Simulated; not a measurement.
# Structures of SrTa3: which is lowest?

Plane-wave DFT with scalar-relativistic PAW potentials, cutoff 420 eV, Γ-centred meshes chosen by cell and gap, Gaussian smearing with energies taken to zero width. Every cell was relaxed (cell and atoms) in a run of its own, within the symmetry of its start. Functional: PBE.

Relaxed structures (starts from databases or built by putting these elements on another compound's sites):
A. Fm-3m, 4 atoms in the computed cell, a = 6.987 Å; sites (symmetry × multiplicity) Sr m-3m × 4, Ta -43m × 8 + m-3m × 4; start: built
B. P6_3/mmc, 8 atoms in the computed cell, a = 6.777 Å, c = 4.972 Å; sites (symmetry × multiplicity) Sr -6m2 × 2, Ta mm2 × 6; start: built
C. Pm-3m, 4 atoms in the computed cell, a = 4.429 Å; sites (symmetry × multiplicity) Sr m-3m × 1, Ta 4/mm.m × 3; start: built

Rank them by energy. Could pressure change the order?

```tsv
structure	group	E − E(lowest) (meV/atom)	V (Å³/atom)	gap on mesh (eV)
B	P6_3/mmc	0.0	24.72	0.00
A	Fm-3m	187	21.32	0.00
C	Pm-3m	348	21.71	0.00
```

B is lowest, 187 meV/atom under A. A is denser by 3.40 Å³/atom, so pressure favours it: ΔE/ΔV, with ΔE in eV and 1 eV/Å³ = 160.2 GPa, gives about 9 GPa for equal enthalpy if both cells were rigid, a rough figure since the two compress differently. Other structures may lie lower than all of these, and vibrations aren't counted.

Spin-orbit coupling is left out, which matters for the bands of heavy elements.

Time and hardware: 3 timed runs behind this (PBE cell relaxation; inputs of 4 to 8 atoms) took 23 s to 1.8 min of wall time each, on one thread of Arm Neoverse V2. Launch command: `dft run input.yaml --threads 1 --pin off --max-ram 2560MiB --backend cpu --events-out ev --progress --plain --runs-dir out`. The hosts were shared, and the program was a development build.
